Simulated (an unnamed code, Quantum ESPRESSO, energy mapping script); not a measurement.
## MnO2: J from the energies of magnetic orders

Aim: the exchange couplings of MnO2 from the energies of a few collinear orders, and the ordering temperature that they give.

Main program and level: Quantum ESPRESSO 7.5; PBE with U = 3.6 eV on Mn d, ortho-atomic projectors; plane waves, U on orthogonalised atomic orbitals unless named otherwise, collinear spin, no spin–orbit coupling.

**1. Set-up**

Symmetry: P-3m1, No. 164, trigonal system. The conventional cell has a = 2.857 Å, b = 2.857 Å, c = 4.601 Å, α = 90.00°, β = 90.00°, γ = 120.00°. Nearest to Mn lie 6 O at 1.90 Å. Nearest to O lie 3 Mn at 1.90 Å. Farther neighbours and most contacts between anions are not listed.

Coordinates:

```cif
data_structure
_symmetry_space_group_name_H-M 'P-3m1'
_symmetry_Int_Tables_number 164
_cell_length_a 2.8566
_cell_length_b 2.8566
_cell_length_c 4.6014
_cell_angle_alpha 90.000
_cell_angle_beta 90.000
_cell_angle_gamma 120.000
_cell_volume 32.52
loop_
_atom_site_label
_atom_site_type_symbol
_atom_site_symmetry_multiplicity
_atom_site_Wyckoff_symbol
_atom_site_fract_x
_atom_site_fract_y
_atom_site_fract_z
_atom_site_occupancy
Mn1 Mn 1 b 0.00000 0.00000 0.50000 1
O1 O 2 d 0.66667 0.33333 0.29371 1
```

The cell comes from a database of computed structures, and need not be the one that the compound takes in experiment.

A Hubbard U penalises fractional filling of the shell. It raises the cost of virtual hops to the neighbours, so couplings that rest on such hops usually weaken. These runs use Quantum ESPRESSO.

**2. Order 1: parallel, cell A of 6 atoms**

Each cell gets its own parallel run on the same mesh, so that most of the mesh error cancels in the differences.

The potential files are SSSP's for PBE; pw.x takes the functional from them.

Input file pw.in:

```
&control
  calculation = 'scf'
  prefix = 'pw'
  outdir = './tmp/'
  pseudo_dir = './pseudo/'
  verbosity = 'low'
/
&system
  ibrav = 0
  nat = 6
  ntyp = 2
  ecutwfc = 55
  ecutrho = 440
  nbnd = 44
  occupations = 'smearing'
  smearing = 'fd'
  degauss = 0.00367493
  nspin = 2
  starting_magnetization(1) = 0.3000
/
&electrons
  conv_thr = 1.5e-08
  electron_maxstep = 120
  mixing_beta = 0.3
  mixing_mode = 'plain'
/
ATOMIC_SPECIES
  Mn 54.9380 Mn.upf
  O 15.9990 O.upf
CELL_PARAMETERS angstrom
  -2.85657818 0.00000000 0.00000000
  0.00000000 4.94773854 0.00000000
  1.42828909 -2.47386927 -4.60137406
ATOMIC_POSITIONS crystal
  Mn 0.75000000 0.75000000 0.50000000
  Mn 0.25000000 0.25000000 0.50000000
  O 0.35314628 0.01981295 0.70629257
  O 0.85314629 0.51981295 0.70629257
  O 0.64685372 0.98018705 0.29370743
  O 0.14685371 0.48018705 0.29370743
K_POINTS automatic
  8 5 8 0 0 0
HUBBARD {ortho-atomic}
U Mn-3d 3.6
```

Launch:

```sh
OMP_NUM_THREADS=1 mpirun -n 8 pw.x -nk 8 -in pw.in > pw.out
```

What it wrote:

```text
Program PWSCF v.7.5 starts
[...]
unit-cell volume          =     438.8711 (a.u.)^3
     number of atoms/cell      =            6
[...]
number of electrons       =        54.00
     number of Kohn-Sham states=           44
     kinetic-energy cutoff     =      55.0000  Ry
     charge density cutoff     =     440.0000  Ry
     scf convergence threshold =      1.5E-08
[...]
Exchange-correlation= SLA  PW   PBX  PBC
[...]
Hubbard projectors: ortho-atomic
     Hubbard parameters of DFT+U (Dudarev formulation) in eV:
[...]
atomic species   magnetization
[...]
4 Sym. Ops., with inversion, found
[...]
number of k points=   165  Fermi-Dirac smearing, width (Ry)=  0.0037
[...]
Number of occupied Hubbard levels =   10.0000
     Atomic wfc used for Hubbard projectors are orthogonalized
[...]
iteration #  1     ecut=    55.00 Ry     beta= 0.30
[...]
Number of occupied Hubbard levels =    7.9274
     total energy              =    -587.85666957 Ry
     estimated scf accuracy    <       4.31824042 Ry
     total magnetization       =     6.00 Bohr mag/cell
     absolute magnetization    =     6.91 Bohr mag/cell
     iteration #  2     ecut=    55.00 Ry     beta= 0.30
[...]
total energy              =    -588.65840538 Ry
     estimated scf accuracy    <       1.07787591 Ry
     total magnetization       =     6.00 Bohr mag/cell
     absolute magnetization    =     7.13 Bohr mag/cell
     iteration #  3     ecut=    55.00 Ry     beta= 0.30
[...]
total energy              =    -588.82668745 Ry
     estimated scf accuracy    <       0.15368398 Ry
     total magnetization       =     6.00 Bohr mag/cell
     absolute magnetization    =     7.05 Bohr mag/cell
     iteration #  4     ecut=    55.00 Ry     beta= 0.30
[...]
total energy              =    -588.85327864 Ry
     estimated scf accuracy    <       0.68110460 Ry
     total magnetization       =     6.00 Bohr mag/cell
     absolute magnetization    =     6.98 Bohr mag/cell
     iteration #  5     ecut=    55.00 Ry     beta= 0.30
[...]
total energy              =    -588.88566225 Ry
     estimated scf accuracy    <       0.04615118 Ry
     total magnetization       =     6.00 Bohr mag/cell
     absolute magnetization    =     7.02 Bohr mag/cell
     iteration #  6     ecut=    55.00 Ry     beta= 0.30
[...]
total energy              =    -588.88917376 Ry
     estimated scf accuracy    <       0.00201053 Ry
     total magnetization       =     6.00 Bohr mag/cell
     absolute magnetization    =     6.99 Bohr mag/cell
     iteration #  7     ecut=    55.00 Ry     beta= 0.30
[...]
total energy              =    -588.88944186 Ry
     estimated scf accuracy    <       0.00018449 Ry
     total magnetization       =     6.00 Bohr mag/cell
     absolute magnetization    =     6.97 Bohr mag/cell
     iteration #  8     ecut=    55.00 Ry     beta= 0.30
[...]
total energy              =    -588.88947672 Ry
     estimated scf accuracy    <       0.00016250 Ry
     total magnetization       =     6.00 Bohr mag/cell
     absolute magnetization    =     6.96 Bohr mag/cell
     iteration #  9     ecut=    55.00 Ry     beta= 0.30
[...]
total energy              =    -588.88948850 Ry
     estimated scf accuracy    <       0.00005723 Ry
     total magnetization       =     6.00 Bohr mag/cell
     absolute magnetization    =     6.94 Bohr mag/cell
     iteration # 10     ecut=    55.00 Ry     beta= 0.30
[...]
total energy              =    -588.88950482 Ry
     estimated scf accuracy    <       0.00003496 Ry
     total magnetization       =     6.00 Bohr mag/cell
     absolute magnetization    =     6.93 Bohr mag/cell
     iteration # 11     ecut=    55.00 Ry     beta= 0.30
[...]
total energy              =    -588.88951215 Ry
     estimated scf accuracy    <       0.00001114 Ry
     total magnetization       =     6.00 Bohr mag/cell
     absolute magnetization    =     6.92 Bohr mag/cell
     iteration # 12     ecut=    55.00 Ry     beta= 0.30
[...]
total energy              =    -588.88952074 Ry
     estimated scf accuracy    <       0.00000186 Ry
     total magnetization       =     6.00 Bohr mag/cell
     absolute magnetization    =     6.91 Bohr mag/cell
     iteration # 13     ecut=    55.00 Ry     beta= 0.30
[...]
total energy              =    -588.88952135 Ry
     estimated scf accuracy    <       0.00000010 Ry
     total magnetization       =     6.00 Bohr mag/cell
     absolute magnetization    =     6.90 Bohr mag/cell
     iteration # 14     ecut=    55.00 Ry     beta= 0.30
[...]
Magnetic moment per site  (integrated on atomic sphere of radius R)
     atom   1 (R=0.275)  charge= 11.7245  magn=  2.7710
     atom   2 (R=0.275)  charge= 11.7245  magn=  2.7710
     atom   3 (R=0.275)  charge=  5.2609  magn= -0.0955
     atom   4 (R=0.275)  charge=  5.2609  magn= -0.0955
     atom   5 (R=0.275)  charge=  5.2609  magn= -0.0955
     atom   6 (R=0.275)  charge=  5.2609  magn= -0.0955
     End of self-consistent calculation
     =================== HUBBARD OCCUPATIONS ===================
     ------------------------ ATOM    1 ------------------------
     Tr[ns(  1)] (up, down, total) =   4.10478  0.93446  5.03924
     Atomic magnetic moment for atom   1 =   3.17032
     SPIN  1
     eigenvalues:
       0.563  0.563  0.992  0.994  0.994
     eigenvectors (columns):
       0.000 -0.000 -1.000  0.000  0.000
      -0.763 -0.000 -0.000 -0.000 -0.647
       0.000 -0.763 -0.000 -0.647  0.000
       0.000 -0.647  0.000  0.763 -0.000
      -0.647 -0.000  0.000  0.000  0.763
     occupation matrix ns (before diag.):
       0.992 -0.000 -0.000 -0.000  0.000
      -0.000  0.743 -0.000  0.000 -0.213
      -0.000 -0.000  0.743 -0.213  0.000
      -0.000  0.000 -0.213  0.813 -0.000
[...]
SPIN  2
     eigenvalues:
[...]
eigenvectors (columns):
[...]
occupation matrix ns (before diag.):
[...]
------------------------ ATOM    2 ------------------------
     Tr[ns(  2)] (up, down, total) =   4.10478  0.93446  5.03924
     Atomic magnetic moment for atom   2 =   3.17032
     SPIN  1
     eigenvalues:
[...]
eigenvectors (columns):
[...]
occupation matrix ns (before diag.):
[...]
SPIN  2
     eigenvalues:
[...]
eigenvectors (columns):
[...]
occupation matrix ns (before diag.):
       0.098 -0.000 -0.000  0.000  0.000
      -0.000  0.219 -0.000  0.000  0.107
      -0.000 -0.000  0.219  0.107  0.000
       0.000  0.000  0.107  0.199 -0.000
       0.000  0.107  0.000 -0.000  0.199
     Number of occupied Hubbard levels =   10.0785
     Number of k-points >= 100: set verbosity='high' to print the bands.
     the Fermi energy is     8.2720 ev
!    total energy              =    -588.88952181 Ry
     estimated scf accuracy    <       0.00000001 Ry
     smearing contrib. (-TS)   =      -0.00000000 Ry
     internal energy E=F+TS    =    -588.88952181 Ry
     The total energy is F=E-TS. E is the sum of the following terms:
     one-electron contribution =    -382.69127002 Ry
     hartree contribution      =     214.16910377 Ry
     xc contribution           =     -82.79939721 Ry
     ewald contribution        =    -299.79950757 Ry
     Hubbard energy            =       0.32178035 Ry
     one-center paw contrib.   =     -38.09023114 Ry
     total magnetization       =     6.00 Bohr mag/cell
     absolute magnetization    =     6.90 Bohr mag/cell
     convergence has been achieved in  14 iterations
=------------------------------------------------------------------------------=
   JOB DONE.
=------------------------------------------------------------------------------=
```

Elapsed: 2.2 min, on 8 MPI ranks of Arm Neoverse V1, shared host; peak memory 1.8 GiB; 17 min of CPU time.

Spin moment in the sphere by atom:

```
atom  spin moment in the sphere (μB)
 Mn1                            2.77
 Mn2                            2.77
  O3                           -0.10
  O4                           -0.10
  O5                           -0.10
  O6                           -0.10
```

The run ends ferromagnetic.

**3. Order 2: compensated +−, cell A of 6 atoms**

This order reverses 4 of the 6 neighbours at 2.86 Å, 2 of the 2 neighbours at 4.60 Å and 4 of the 6 neighbours at 4.95 Å, counted for an average magnetic atom.

pw.in, as its differences from that of step 2:

```diff
@@ -10,6 +10,6 @@
   nat = 6
-  ntyp = 2
+  ntyp = 3
   ecutwfc = 55
   ecutrho = 440
-  nbnd = 44
+  nbnd = 39
   occupations = 'smearing'
@@ -19,2 +19,3 @@
   starting_magnetization(1) = 0.3000
+  starting_magnetization(2) = -0.3000
 /
@@ -27,3 +28,4 @@
 ATOMIC_SPECIES
-  Mn 54.9380 Mn.upf
+  Mn1 54.9380 Mn.upf
+  Mn2 54.9380 Mn.upf
   O 15.9990 O.upf
@@ -34,4 +36,4 @@
 ATOMIC_POSITIONS crystal
-  Mn 0.75000000 0.75000000 0.50000000
-  Mn 0.25000000 0.25000000 0.50000000
+  Mn1 0.75000000 0.75000000 0.50000000
+  Mn2 0.25000000 0.25000000 0.50000000
   O 0.35314628 0.01981295 0.70629257
@@ -43,2 +45,3 @@
 HUBBARD {ortho-atomic}
-U Mn-3d 3.6
+U Mn1-3d 3.6
+U Mn2-3d 3.6
```

What it wrote:

```text
[banner, memory and clock lines left out]
Program PWSCF v.7.5 starts
[...]
unit-cell volume          =     438.8711 (a.u.)^3
     number of atoms/cell      =            6
[...]
number of electrons       =        54.00
     number of Kohn-Sham states=           39
     kinetic-energy cutoff     =      55.0000  Ry
     charge density cutoff     =     440.0000  Ry
     scf convergence threshold =      1.5E-08
[...]
Exchange-correlation= SLA  PW   PBX  PBC
[...]
Hubbard projectors: ortho-atomic
     Hubbard parameters of DFT+U (Dudarev formulation) in eV:
[...]
atomic species   magnetization
[...]
4 Sym. Ops., with inversion, found ( 2 have fractional translation)
[...]
number of k points=   165  Fermi-Dirac smearing, width (Ry)=  0.0037
[...]
Number of occupied Hubbard levels =   10.0000
     Atomic wfc used for Hubbard projectors are orthogonalized
[...]
iteration #  1     ecut=    55.00 Ry     beta= 0.30
[...]
Number of occupied Hubbard levels =    7.9039
     total energy              =    -587.81759237 Ry
     estimated scf accuracy    <       4.40785107 Ry
     total magnetization       =     0.00 Bohr mag/cell
     absolute magnetization    =     6.79 Bohr mag/cell
     iteration #  2     ecut=    55.00 Ry     beta= 0.30
[...]
total energy              =    -588.63968084 Ry
     estimated scf accuracy    <       1.15178900 Ry
     total magnetization       =     0.00 Bohr mag/cell
     absolute magnetization    =     7.09 Bohr mag/cell
     iteration #  3     ecut=    55.00 Ry     beta= 0.30
[...]
total energy              =    -588.81586116 Ry
     estimated scf accuracy    <       0.16097640 Ry
     total magnetization       =     0.00 Bohr mag/cell
     absolute magnetization    =     6.96 Bohr mag/cell
[...]
total energy              =    -588.88215013 Ry
[...]
iteration # 14     ecut=    55.00 Ry     beta= 0.30
[...]
total energy              =    -588.88215049 Ry
     estimated scf accuracy    <       0.00000024 Ry
     total magnetization       =     0.00 Bohr mag/cell
     absolute magnetization    =     6.76 Bohr mag/cell
     iteration # 15     ecut=    55.00 Ry     beta= 0.30
[...]
Magnetic moment per site  (integrated on atomic sphere of radius R)
     atom   1 (R=0.275)  charge= 11.7237  magn=  2.6847
     atom   2 (R=0.275)  charge= 11.7237  magn= -2.6847
     atom   3 (R=0.275)  charge=  5.2612  magn= -0.0278
     atom   4 (R=0.275)  charge=  5.2612  magn=  0.0278
     atom   5 (R=0.275)  charge=  5.2612  magn=  0.0278
     atom   6 (R=0.275)  charge=  5.2612  magn= -0.0278
     End of self-consistent calculation
     =================== HUBBARD OCCUPATIONS ===================
     ------------------------ ATOM    1 ------------------------
     Tr[ns(  1)] (up, down, total) =   4.06250  0.98362  5.04612
     Atomic magnetic moment for atom   1 =   3.07888
     SPIN  1
     eigenvalues:
       0.527  0.553  0.992  0.996  0.996
     eigenvectors (columns):
       0.000  0.004 -0.758  0.000  0.653
      -0.755 -0.000 -0.000 -0.656  0.000
[...]
occupation matrix ns (before diag.):
[...]
SPIN  2
     eigenvalues:
[...]
eigenvectors (columns):
[...]
occupation matrix ns (before diag.):
[...]
------------------------ ATOM    2 ------------------------
     Tr[ns(  2)] (up, down, total) =   0.98362  4.06250  5.04612
     Atomic magnetic moment for atom   2 =  -3.07888
     SPIN  1
     eigenvalues:
[...]
eigenvectors (columns):
[...]
occupation matrix ns (before diag.):
[...]
SPIN  2
     eigenvalues:
[...]
eigenvectors (columns):
[...]
occupation matrix ns (before diag.):
[...]
0.003  0.000 -0.218  0.809 -0.000
       0.000 -0.232  0.000 -0.000  0.794
     Number of occupied Hubbard levels =   10.0922
     Number of k-points >= 100: set verbosity='high' to print the bands.
     the Fermi energy is     8.1744 ev
!    total energy              =    -588.88215075 Ry
     estimated scf accuracy    <          2.9E-09 Ry
     smearing contrib. (-TS)   =      -0.00000000 Ry
     internal energy E=F+TS    =    -588.88215075 Ry
     The total energy is F=E-TS. E is the sum of the following terms:
     one-electron contribution =    -382.67389696 Ry
     hartree contribution      =     214.13079136 Ry
     xc contribution           =     -82.77814570 Ry
     ewald contribution        =    -299.79950757 Ry
     Hubbard energy            =       0.32819254 Ry
     one-center paw contrib.   =     -38.08958441 Ry
     total magnetization       =    -0.00 Bohr mag/cell
     absolute magnetization    =     6.76 Bohr mag/cell
     convergence has been achieved in  15 iterations
```

Elapsed: 2.3 min, on 8 MPI ranks; peak memory 1.8 GiB.

Spin moment in the sphere by atom:

| atom | spin moment in the sphere (μB) |
| --- | --- |
| Mn1 | 2.68 |
| Mn2 | -2.68 |
| O3 | -0.03 |
| O4 | 0.03 |
| O5 | 0.03 |
| O6 | -0.03 |

The run ends antiferromagnetic, 50.14 meV a magnetic atom above the parallel order of its cell.

**4. Parallel start in cell B (6 atoms)**

The parallel order again, as the reference for this cell.

This run holds the same structure in another cell (b 4.948 → 4.601 Å, c 5.416 → 4.948 Å, α 117.2 → 90.0°, β 105.3 → 90.0°).

Input file pw.in:

```
&control
  calculation = 'scf'
  prefix = 'pw'
  outdir = './tmp/'
  pseudo_dir = './pseudo/'
  verbosity = 'low'
/
&system
  ibrav = 0
  nat = 6
  ntyp = 2
  ecutwfc = 55
  ecutrho = 440
  nbnd = 44
  occupations = 'smearing'
  smearing = 'fd'
  degauss = 0.00367493
  nspin = 2
  starting_magnetization(1) = 0.3000
/
&electrons
  conv_thr = 1.5e-08
  electron_maxstep = 120
  mixing_beta = 0.3
  mixing_mode = 'plain'
/
ATOMIC_SPECIES
  Mn 54.9380 Mn.upf
  O 15.9990 O.upf
CELL_PARAMETERS angstrom
  -2.85657818 0.00000000 0.00000000
  0.00000000 0.00000000 -4.60137406
  0.00000000 -4.94773854 0.00000000
ATOMIC_POSITIONS crystal
  Mn 0.50000000 0.50000000 0.50000000
  Mn 0.00000000 0.50000000 0.00000000
  O 0.00000000 0.70629257 0.33333333
  O 0.50000000 0.70629257 0.83333333
  O 0.50000000 0.29370743 0.16666667
  O 0.00000000 0.29370743 0.66666667
K_POINTS automatic
  7 5 4 0 0 0
HUBBARD {ortho-atomic}
U Mn-3d 3.6
```

What it wrote:

```text
[banner, memory and clock lines left out]
Program PWSCF v.7.5 starts
[...]
unit-cell volume          =     438.8711 (a.u.)^3
     number of atoms/cell      =            6
[...]
number of electrons       =        54.00
     number of Kohn-Sham states=           44
     kinetic-energy cutoff     =      55.0000  Ry
     charge density cutoff     =     440.0000  Ry
[...]
one-electron contribution =    -382.69117001 Ry
     hartree contribution      =     214.16901397 Ry
     xc contribution           =     -82.79936434 Ry
     ewald contribution        =    -299.79950757 Ry
     Hubbard energy            =       0.32177649 Ry
     one-center paw contrib.   =     -38.09022815 Ry
     total magnetization       =     6.00 Bohr mag/cell
     absolute magnetization    =     6.90 Bohr mag/cell
     convergence has been achieved in  14 iterations
[key lines of the parts left out:]
!    total energy              =    -588.88947961 Ry
the Fermi energy is     8.2649 ev
```

Run time: 36 s. Hardware: 8 MPI ranks; peak memory 1.2 GiB; 4.8 min of CPU time.

The run ends ferromagnetic. For each magnetic atom its energy differs from the parallel run of the first cell by 0.29 meV, an error that one common reference would have brought in.

**5. Run 4 (compensated +−; cell B, 6 atoms)**

This order reverses 4 of the 6 neighbours at 2.86 Å, 0 of the 2 neighbours at 4.60 Å and 4 of the 6 neighbours at 4.95 Å, counted for an average magnetic atom.

pw.in, as its differences from that of step 4:

```diff
@@ -10,6 +10,6 @@
   nat = 6
-  ntyp = 2
+  ntyp = 3
   ecutwfc = 55
   ecutrho = 440
-  nbnd = 44
+  nbnd = 39
   occupations = 'smearing'
@@ -19,2 +19,3 @@
   starting_magnetization(1) = 0.3000
+  starting_magnetization(2) = -0.3000
 /
@@ -27,3 +28,4 @@
 ATOMIC_SPECIES
-  Mn 54.9380 Mn.upf
+  Mn1 54.9380 Mn.upf
+  Mn2 54.9380 Mn.upf
   O 15.9990 O.upf
@@ -34,4 +36,4 @@
 ATOMIC_POSITIONS crystal
-  Mn 0.50000000 0.50000000 0.50000000
-  Mn 0.00000000 0.50000000 0.00000000
+  Mn1 0.50000000 0.50000000 0.50000000
+  Mn2 0.00000000 0.50000000 0.00000000
   O 0.00000000 0.70629257 0.33333333
@@ -43,2 +45,3 @@
 HUBBARD {ortho-atomic}
-U Mn-3d 3.6
+U Mn1-3d 3.6
+U Mn2-3d 3.6
```

What it wrote:

```text
[banner, memory and clock lines left out]
Program PWSCF v.7.5 starts
[...]
unit-cell volume          =     438.8711 (a.u.)^3
     number of atoms/cell      =            6
[...]
number of electrons       =        54.00
     number of Kohn-Sham states=           39
     kinetic-energy cutoff     =      55.0000  Ry
     charge density cutoff     =     440.0000  Ry
[...]
one-electron contribution =    -382.67337137 Ry
     hartree contribution      =     214.13036677 Ry
     xc contribution           =     -82.77814701 Ry
     ewald contribution        =    -299.79950757 Ry
     Hubbard energy            =       0.32818385 Ry
     one-center paw contrib.   =     -38.08957928 Ry
     total magnetization       =     0.00 Bohr mag/cell
     absolute magnetization    =     6.76 Bohr mag/cell
     convergence has been achieved in  15 iterations
[key lines of the parts left out:]
!    total energy              =    -588.88205461 Ry
the Fermi energy is     8.1684 ev
```

Run time: 37 s. Hardware: 8 MPI ranks; peak memory 1.2 GiB.

The run ends antiferromagnetic, 50.51 meV a magnetic atom above the parallel order of its cell.

[end of part 1 of 2]

[Logs and program files are shortened in this print: banners, set-up blocks, solver, clock and traceback lines can be left out without a mark of their own.]

[Logs are printed without paths, hosts, clocks, repeated set-up lines and the standing remarks that a program may print on its own settings, such as how far it seeks lower states.]

[Hosts, paths, dates, database ids (printed as entryN), source tags and the programs' standing remarks are cut or masked in the printed files.]

[Where a cell is said to come from a database of computed structures, the database is the Materials Project.]
